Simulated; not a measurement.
This Cd₃Hg₂Se₅ structure is the end of a relaxation. The cell was found from a structure generator's guess, not taken from experiment.

Theory: DFT PBE, scalar-relativistic, plane waves, PAW. Cutoff 420 eV, Γ-centred mesh, Gaussian smearing, no spin polarisation.

```yaml
crystal:
  lattice:
    - [2.20055, 1.27049, 17.94796]
    - [-2.20055, 1.27049, 17.94796]
    - [0.00000, -2.54097, 17.94796]
  atoms:
    - { symbol: Cd, position: [0.80057, 0.80057, 0.80057] }
    - { symbol: Cd, position: [0.20004, 0.20004, 0.20004] }
    - { symbol: Cd, position: [0.59964, 0.59964, 0.59964] }
    - { symbol: Hg, position: [0.99958, 0.99958, 0.99958] }
    - { symbol: Hg, position: [0.40031, 0.40031, 0.40031] }
    - { symbol: Se, position: [0.35008, 0.35008, 0.35008] }
    - { symbol: Se, position: [0.75067, 0.75067, 0.75067] }
    - { symbol: Se, position: [0.15017, 0.15017, 0.15017] }
    - { symbol: Se, position: [0.54972, 0.54972, 0.54972] }
    - { symbol: Se, position: [0.94923, 0.94923, 0.94923] }
```

The zero of energy is the elements' standard structures at the same level; no fitted shifts are applied. The references include crystalline Hg.

Q: What space group does it have?

A: R3m (No. 160), with Cd and Hg ordered on zinc blende sites. Conventional cell: a = 4.401 Å, c = 53.844 Å. Cd on its first site is surrounded by 4 Se at 2.69 Å; Cd on its second site has 4 Se at 2.69 Å; Hg on its first site is surrounded by 4 Se at 2.70–2.71 Å; Se on its first site is surrounded by 4 Hg at 2.70 Å; 6 more sites not described.

Q: What is its formation energy per atom?

A: −0.47 eV/atom. Whether it is stable depends on the other phases of the system, which aren't compared here.

Q: Is it a metal?

A: There is no gap on the 12×12×12 mesh, but valence and conduction bands meet within 0.015 eV, so at this level it has a zero gap rather than a metal's Fermi surface.

The last run used a 12×12×12 mesh for its 10-atom cell and Gaussian smearing of 0.10 eV. Spin–orbit coupling, which can matter for Hg, is left out. The reference form of Se is held partly by dispersion forces, which this level lacks. Symmetry constrained the relaxation, so the result can be a saddle point.

Wall-clock times with 10 atoms in the input, where recorded: PBE single point, 24 s; PBE cell relaxation, 7.6 min. They ran on 4 threads of Intel Xeon Platinum 8259CL (Skylake/Cascade Lake). Launch command: `dft run input.yaml --threads 4 --pin off --max-ram 8192MiB --backend cpu --events-out ev --progress --plain --runs-dir out`. Each time covers all that its run computed. The hosts were shared with other jobs. The program was a development build.
